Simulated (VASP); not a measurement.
# CuO (F-43m) in VASP: notebook, part 2 of 2

VASP 6.6.1. Earlier steps stand in the parts before.

### Step 3. Single point, PBEsol+U, collinear spin, ferromagnetic start

File INCAR:

```
PREC = Accurate
ENCUT = 520
EDIFF = 1E-6
ISMEAR = 0
SIGMA = 0.05
LREAL = False
LASPH = True
NELM = 60
ALGO = Normal
ISIF = 2
LWAVE = False
LCHARG = False
ISPIN = 2
MAGMOM = 0.6 0
LORBIT = 11
NUPDOWN = 4
LMAXMIX = 4
LDAU = True
LDAUTYPE = 2
LDAUL = 2 -1
LDAUU = 2 0
LDAUJ = 0 0
LDAUPRINT = 1
GGA = PS
NBANDS = 20
```

File KPOINTS:

```
Automatic mesh
0
Gamma
  7 7 7
```

File POSCAR:

```
CuO
1.0
    0.0000000000      2.3272527300      2.3272527300
    2.3272527300      0.0000000000      2.3272527300
    2.3272527300      2.3272527300      0.0000000000
Cu O
1 1
Direct
    0.0000000000      0.0000000000      0.0000000000
    0.2500000000      0.2500000000      0.2500000000
```

Potentials or basis: VASP PAW PBE potentials, release 64 (Cu, O).

Command:

```sh
$ cat potpaw_PBE.64/Cu/POTCAR potpaw_PBE.64/O/POTCAR > POTCAR
$ mpirun -np 1 vasp_std > vasp.out
```

OUTCAR:

```text
PREC = Accurate
   ENCUT = 520
   EDIFF = 1E-6
   ISMEAR = 0
   LREAL = False
   LASPH = True
   NELM = 60
   ISIF = 2
   ISPIN = 2
   LORBIT = 11
   NUPDOWN = 4
   GGA = PS

 ion  position               nearest neighbor table
   1  0.000  0.000  0.000-   2 2.02   2 2.02   2 2.02   2 2.02
   2  0.250  0.250  0.250-   1 2.02   1 2.02   1 2.02   1 2.02

  LATTYP: Found a face centered cubic cell.
 ALAT       =     4.6545054600

  Lattice vectors:

 A1 = (   0.0000000000,   2.3272527300,   2.3272527300)
 A2 = (   2.3272527300,   0.0000000000,   2.3272527300)
 A3 = (   2.3272527300,   2.3272527300,   0.0000000000)

Analysis of symmetry for initial positions (statically):
=====================================================================
 Subroutine PRICEL returns:
 Original cell was already a primitive cell.

 Routine SETGRP: Setting up the symmetry group for a
 face centered cubic supercell.

 Subroutine GETGRP returns: Found 24 space group operations
 (whereof 24 operations were pure point group operations)
 out of a pool of 48 trial point group operations.

The static configuration has the point symmetry T_d .

Analysis of symmetry for dynamics (positions and initial velocities):
=====================================================================
 Subroutine PRICEL returns:
 Original cell was already a primitive cell.

 Routine SETGRP: Setting up the symmetry group for a
 face centered cubic supercell.

 Subroutine GETGRP returns: Found 24 space group operations
 (whereof 24 operations were pure point group operations)
 out of a pool of 48 trial point group operations.

The dynamic configuration has the point symmetry T_d .

Analysis of structural, dynamic, and magnetic symmetry:
=====================================================================
[... 194 lines left out ...]
  ---------------------------------------------------
  ext. energy  EPLUGINS =         0.00000000
  ---------------------------------------------------
  free energy    TOTEN  =         0.81709023 eV

  energy without entropy =        0.81921499  energy(sigma->0) =        0.81815261

 E-fermi :   0.0926     XC(G=0): -11.0712

 val. band max:       10.1494067508   @ k =  -0.4286   0.4286   0.0000
 cond. band min:       0.1160320011   @ k =   0.4286   0.1429   0.0000
 fundamental gap:    -10.0333747496
 Fermi energy:        10.3111313328

 spin component 1

 k-point     1 :       0.0000    0.0000    0.0000
  band No.  band energies     occupation
      1     -17.7443      1.00000
      2      -4.6233      1.00000
      3      -4.6233      1.00000
      4      -4.6233      1.00000
      5      -2.5443      1.00000
      6      -2.5443      1.00000
[... 436 lines left out ...]
      6      -2.5545      1.00000
[... 12 lines left out ...]
     19      30.2678      0.00000
     20      32.0101      0.00000
 Fermi energy:         0.0925729530

 spin component 2

 k-point     1 :       0.0000    0.0000    0.0000
  band No.  band energies     occupation
      1     -15.1291      1.00000
      2      -2.2722      1.00000
      3      -2.2722      1.00000
      4      -2.2722      1.00000
      5      -1.3191      1.00000
      6      -1.3191      1.00000
[... 449 lines left out ...]
     19      32.2845      0.00000
     20      33.9072      0.00000

------------------------ aborting loop because EDIFF is reached ----------------------------------------

  FORCE on cell =-STRESS in cart. coord.  units (eV):
  Direction    XX          YY          ZZ          XY          YZ          ZX
  --------------------------------------------------------------------------------------
  -------------------------------------------------------------------------------------
  Total        4.9730750      4.9730750      4.9730750      0.0000000      0.0000000      0.0000000
  in kB      316.0639404    316.0639404    316.0639404      0.0000000      0.0000000      0.0000000
  external PRESSURE =     316.0639404 kB  Pullay stress =       0.0000000 kB

 VOLUME and BASIS-vectors are now :
 -----------------------------------------------------------------------------
  energy-cutoff  :      520.00
  volume of cell :       25.21
      direct lattice vectors                 reciprocal lattice vectors
     0.000000000  2.327252730  2.327252730    -0.214845596  0.214845596  0.214845596
     2.327252730  0.000000000  2.327252730     0.214845596 -0.214845596  0.214845596
     2.327252730  2.327252730  0.000000000     0.214845596  0.214845596 -0.214845596

 POSITION                                       TOTAL-FORCE (eV/Angst)
 -----------------------------------------------------------------------------------
      0.00000      0.00000      0.00000         0.000000      0.000000      0.000000
      1.16363      1.16363      1.16363        -0.000000     -0.000000     -0.000000
 -----------------------------------------------------------------------------------
    total drift:                                0.000002      0.000002      0.000001

  FREE ENERGIE OF THE ION-ELECTRON SYSTEM (eV)
  ---------------------------------------------------
  free  energy   TOTEN  =         0.8170902296 eV

  energy  without entropy=        0.8192149892  energy(sigma->0) =        0.81815261

 total charge

# of ion       s       p       d       tot
------------------------------------------
    1        0.546   0.363   8.745   9.654
    2        1.625   3.126   0.000   4.751
--------------------------------------------------
tot          2.171   3.489   8.745  14.405

 magnetization (x)

# of ion       s       p       d       tot
------------------------------------------
    1        0.279   0.194   1.125   1.598
    2        0.089   1.302   0.000   1.391
--------------------------------------------------
tot          0.368   1.496   1.125   2.989
```

OSZICAR:

```text
N       E                     dE             d eps       ncg     rms          rms(c)
DAV:   1     0.111761385424E+03    0.11176E+03   -0.78024E+03  1820   0.120E+03
DAV:   2     0.418520789517E+01   -0.10758E+03   -0.98418E+02  1672   0.267E+02
DAV:   3    -0.440494104392E+01   -0.85901E+01   -0.82850E+01  1832   0.690E+01
DAV:   4    -0.451921729694E+01   -0.11428E+00   -0.11413E+00  1848   0.780E+00
DAV:   5    -0.452051343428E+01   -0.12961E-02   -0.12961E-02  1812   0.886E-01    0.268E+01
DAV:   6    -0.631360494540E+01   -0.17931E+01   -0.11805E+02  1860   0.185E+02    0.341E+01
DAV:   7     0.789352800773E+00    0.71030E+01   -0.19675E+01  1980   0.849E+01    0.656E+00
DAV:   8     0.686033451571E+00   -0.10332E+00   -0.61176E+00  2100   0.336E+01    0.521E+00
DAV:   9     0.813609588039E+00    0.12758E+00   -0.76192E-01  2348   0.153E+01    0.117E+00
DAV:  10     0.816783854488E+00    0.31743E-02   -0.47757E-02  2244   0.171E+00    0.287E-01
DAV:  11     0.815126443405E+00   -0.16574E-02   -0.15963E-02  2108   0.283E+00    0.695E-01
DAV:  12     0.817017859734E+00    0.18914E-02   -0.15960E-02  2216   0.256E+00    0.151E-01
DAV:  13     0.816987642535E+00   -0.30217E-04   -0.39421E-04  1788   0.168E-01    0.138E-01
DAV:  14     0.817089811406E+00    0.10217E-03   -0.41483E-04  2320   0.373E-01    0.187E-02
DAV:  15     0.817088811566E+00   -0.99984E-06   -0.49313E-05  2412   0.990E-02    0.199E-02
DAV:  16     0.817090139945E+00    0.13284E-05   -0.16751E-05  2068   0.707E-02    0.538E-03
DAV:  17     0.817090229569E+00    0.89624E-07   -0.60073E-07   896   0.112E-02
   1 F= 0.81709023E+00 E0= 0.81815261E+00  d E =-.212476E-02  mag=     4.0000
```

stdout:

```text
POSCAR found type information on POSCAR CuO
 POSCAR found :  2 types and       2 ions
 scaLAPACK will be used
 -----------------------------------------------------------------------------
|                                                                             |
|                                                                             |
|     You enforced a specific xc type in the INCAR file but a different       |
|     I HOPE YOU KNOW WHAT YOU ARE DOING!                                     |
|                                                                             |
 -----------------------------------------------------------------------------

 LDA part: xc-table for (Slater+PW92), standard interpolation
 POSCAR, INCAR and KPOINTS ok, starting setup
 FFT: planning ... GRIDC
 FFT: planning ... GRID_SOFT
 FFT: planning ... GRID
 WAVECAR not read
 entering main loop
```

Wall time 19 s (1 thread of Intel Xeon Platinum 8259CL at 2.50GHz (Skylake/Cascade Lake), shared host); peak memory 0.15 GiB.

Results:

| Quantity | Value |
| --- | --- |
| Free energy | 0.8171 eV |
| Pressure | 31.6 GPa |
| Net moment | 4.00 μB per cell |
| Site moments | Cu +1.60; O +1.39 μB |
| Valence electrons inside the program's atomic spheres | Cu 9.65; O 4.75 |

Eigenvalues of the final occupation matrices:
| site | spin | trace | eigenvalues |
| --- | --- | --- | --- |
| site 1 d | 1 | 4.94 | 0.97 0.97 1.00 1.00 1.00 |
| site 1 d | 2 | 3.82 | 0.66 0.66 0.66 0.91 0.91 |

Caveat: the moment is held away from its start; the pressure on the cell as given is tens of GPa; the PAW data sets were made with another functional, which shifts forces and pressure a little; the total moment is fixed, so each spin has its own Fermi level; a cell with one magnetic atom can't hold antiferromagnetic order, which such compounds often take.

### Step 4. Single point, r2SCAN+U, collinear spin, ferromagnetic start

File INCAR:

```
SYSTEM = CuO
ALGO = Normal
EDIFF = 1E-6
ENCUT = 520
ISIF = 2
ISMEAR = 0
ISPIN = 2
LASPH = .True.
LCHARG = .False.
LDAU = .True.
LDAUJ = 0 0
LDAUL = 2 -1
LDAUPRINT = 1
LDAUTYPE = 2
LDAUU = 8 0
LMAXMIX = 4
LMIXTAU = .True.
LORBIT = 11
LREAL = .False.
LWAVE = .False.
MAGMOM = 0.6 0
METAGGA = R2SCAN
NBANDS = 20
NELM = 100
PREC = Accurate
SIGMA = 0.05
```

File KPOINTS:

```
k-points
0
Gamma
  7 7 7
  0 0 0
```

POSCAR is that of step 3.

Command:

```sh
$ cat potpaw_PBE.64/Cu/POTCAR potpaw_PBE.64/O/POTCAR > POTCAR
$ mpirun -np 1 vasp_std > vasp.out
```

Wall time 55 s (1 thread of Intel Xeon Platinum 8259CL at 2.50GHz (Skylake/Cascade Lake), shared host); peak memory 0.16 GiB.

The run converged. Its results:

```yaml
Free_energy: -15.1998 eV
Pressure: -14.9 GPa
Band_gap_on_the_k_mesh: none (metal or under the smearing width)
Net_moment: 1.00 μB per cell
Site_moments: Cu +0.47; O +0.50 μB
Valence_electrons_inside_the_program's_atomic_spheres: Cu 9.96; O 4.90
```

Levels at points of the mesh, in eV from the Fermi level:
Spin up:
```tsv
k point	band 7	band 8	band 9	band 10	band 11	band 12
(0.00, 0.00, 0.00)	-0.42	-0.42	-0.42	1.95	15.56	15.56
```
Spin down:
```csv
k point,band 3,band 4,band 5,band 6,band 7,band 8,band 9,band 10,band 11,band 12
"(0.00, 0.00, 0.00)",-4.24,-4.24,-3.35,-3.35,1.32,1.32,1.32,2.18,15.58,15.58
```

Eigenvalues of the final occupation matrices:
| site | spin | trace | eigenvalues |
| --- | --- | --- | --- |
| site 1 d | 1 | 4.93 | 0.98 0.98 0.99 0.99 0.99 |
| site 1 d | 2 | 4.45 | 0.84 0.84 0.84 0.96 0.96 |

Caveat: the PAW data sets were made with another functional, which shifts forces and pressure a little; a cell with one magnetic atom can't hold antiferromagnetic order, which such compounds often take. The state reached can hang on the start; a lower one may exist.

### Step 5. The reference run

An earlier run on the cell as given: functional PBE; potentials or basis VASP PAW PBE potentials, release 64 (Cu, O); cutoff 520 eV; k mesh 10 × 10 × 10; occupations fermi-dirac, width 0.05 eV; no spin polarisation.

* Pressure: -9.1 GPa
* Band gap on the k mesh: none (metal or under the smearing width)

### Step 6. Overview

| level | spin | U | fixed moment (μB) | k mesh | smearing | gap on the mesh (eV) | pressure (GPa) | moment (μB) |
| --- | --- | --- | --- | --- | --- | --- | --- | --- |
| PBEsol+U | collinear, random start | Cu d U = 2 eV | - | 7 × 7 × 7 | gaussian 0.05 eV | none | -15.1 | 0.75 |
| PBEsol+U | collinear, ferromagnetic start | Cu d U = 2 eV | 4 | 7 × 7 × 7 | gaussian 0.05 eV | - | 31.6 | 4.00 |
| r2SCAN+U | collinear, ferromagnetic start | Cu d U = 8 eV | - | 7 × 7 × 7 | gaussian 0.05 eV | none | -14.9 | 1.00 |
| PBE | off | - | - | 10 × 10 × 10 | fermi-dirac 0.05 eV | none | -9.1 | - |

Alike in all rows: task single point; potentials or basis VASP PAW PBE potentials, release 64 (Cu, O); cell as given; cutoff (eV) 520.

Every run on the cell as given and a fine mesh finds a metal. The pressure there spans -15.1 GPa (PBEsol+U) to 31.6 GPa (PBEsol+U); a positive pressure means that this level wants a larger cell, a negative one a smaller.

Caveats: the PAW data sets were made with another functional, which shifts forces and pressure a little (some runs); a cell with one magnetic atom can't hold antiferromagnetic order, which such compounds often take (some runs); the moment is held away from its start (some runs); the pressure on the cell as given is tens of GPa (some runs); the total moment is fixed, so each spin has its own Fermi level (some runs); an odd number of electrons without spin polarisation forces a metal (some runs); a magnetic or distorted state may lie lower (some runs).

Absolute energies hang on the potentials; compare differences alone.
